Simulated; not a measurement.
The calculation used an electronic-structure code, DFT PBE, scalar-relativistic, plane waves, PAW. Cutoff 420 eV, Γ-centred meshes of about 0.25 Å⁻¹ or finer for metals and 0.3 Å⁻¹ for insulators (2π included), Gaussian smearing. No spin polarisation.

These relaxed cells of Al6W both derive from the fcc lattice, more or less distorted, and differ in how Al and W are arranged on its sites.

Cell 1.

```
Al W
1.0
    -1.40471    1.40471   14.25376
     1.40471   -1.40471   14.25376
     1.40471    1.40471  -14.25376
Al W
6 1
Direct
  0.85706 0.85706 0.00000
  0.43043 0.43043 0.00000
  0.71481 0.71481 0.00000
  0.28519 0.28519 0.00000
  0.14294 0.14294 0.00000
  0.56958 0.56958 0.00000
  0.00000 0.00000 0.00000
```

Cell 2.

```
Al W
1.0
     3.72315    2.14956    2.31925
    -3.72315    2.14956    2.31925
     0.00000   -4.29912    2.31925
Al W
6 1
Direct
  0.26637 0.15258 0.56726
  0.73363 0.84742 0.43274
  0.43274 0.73363 0.84742
  0.56726 0.26637 0.15258
  0.84742 0.43274 0.73363
  0.15258 0.56726 0.26637
  0.00000 0.00000 0.00000
```

Q: Which ordering is lower in energy, and by how much?

A: Cell 2 (R-3) is lower; cell 1 (I4/mmm) lies 72 meV/atom higher. Cell 2, 15.9 Å³/atom, no gap on its mesh: around Al lie 10 Al at 2.70–3.02 Å and 2 W at 2.79 Å; W is surrounded by 12 Al at 2.79 Å. Cell 1, 16.1 Å³/atom, no gap on its mesh: Al on its first site has 12 Al at 2.81–2.88 Å; Al on its second site has 4 W at 2.81 Å and 8 Al at 2.81–2.88 Å; Al on its third site has 12 Al at 2.81–2.85 Å; W is surrounded by 8 Al at 2.81 Å and 4 W at 2.81 Å. Another cell of the search lies lower still, by 41 meV/atom.

These runs have no spin–orbit coupling, which can matter for W. With atoms moved at random, cell 2 came back. Cell 1 had no clear such test and can be a saddle point. Other orderings may lie lower.

Run times: 3 of the runs behind this (PBE cell relaxation; inputs of 7 atoms) needed 15 s to 1.9 min of wall time each, on one thread of Intel Xeon 6975P-C (Granite Rapids). Launch command: `dft run input.yaml --threads 1 --pin off --max-ram 2560MiB --backend cpu --events-out ev --progress --plain --runs-dir out`. The hosts were shared, so the times are rough. The program was a development build.
